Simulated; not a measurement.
The calculation used DFT PBE, scalar-relativistic, plane waves, PAW. All cells share a 420 eV cutoff and Γ-centred k meshes spaced at most about 0.3 Å⁻¹ (about 0.25 or finer for metals, 2π included). Spin is collinear in cells that carry moments; the others ran without spin or lost their moments.

These are static total energies at zero pressure.

Two forms of Zr2NbTe4 were relaxed alike.

A. (parallel moments up to 0.5 μB)

```
Zr Nb Te
1.0
     7.55650   -1.90491    0.00000
     7.55650    1.90491    0.00000
    -3.31970    0.00000    6.42576
Zr Nb Te
2 1 4
Cartesian
  8.9876 0.0000 4.5073
  2.8057 0.0000 1.9185
  0.0000 0.0000 0.0000
  0.0773 0.0000 2.8056
  11.7160 0.0000 3.6201
  5.4240 0.0000 0.2799
  6.3693 0.0000 6.1458
```

B. (no moments)

```
Zr Nb Te
1.0
     3.78337    0.00000    0.00000
    -1.89169    3.27650    0.00000
     0.00000    0.00000   14.77885
Zr Nb Te
2 1 4
Direct
  0.00000 0.00000 0.74180
  0.00000 0.00000 0.25820
  0.00000 0.00000 0.00000
  0.33333 0.66667 0.61499
  0.66667 0.33333 0.38501
  0.66667 0.33333 0.87650
  0.33333 0.66667 0.12350
```

Question: Which form is favoured at zero pressure, and by what margin per atom?

Answer: A is lower, by 53 meV/atom. A has space group C2/m (No. 12), 26.4 Å³/atom and no gap on its mesh; B has space group P-3m1 (No. 164), 26.2 Å³/atom and no gap. Counting Te atoms around Nb and Zr (those within 1.25 times the shortest such distance or 1.15 times the sum of covalent radii, 1.27 where that leaves under three), A and B both have Zr 6, Nb 6. Their magnetic states differ too, which can make part of the margin. Both come from invented guesses. The lowest form computed isn't among them: it has space group P2_1/m (No. 11), 29.0 Å³/atom and lies 79 meV/atom below the best shown.

Weakly bound directions are ill-defined at this level, which has no dispersion term (P-3m1), and this can change margins and order among such cells. These runs have no spin–orbit coupling, which can matter for Te. The magnetic state reached may not be the lowest. Cells relaxed within their symmetry can be saddle points. Some types were kept out of the candidates beforehand, so the set may lack a known form.
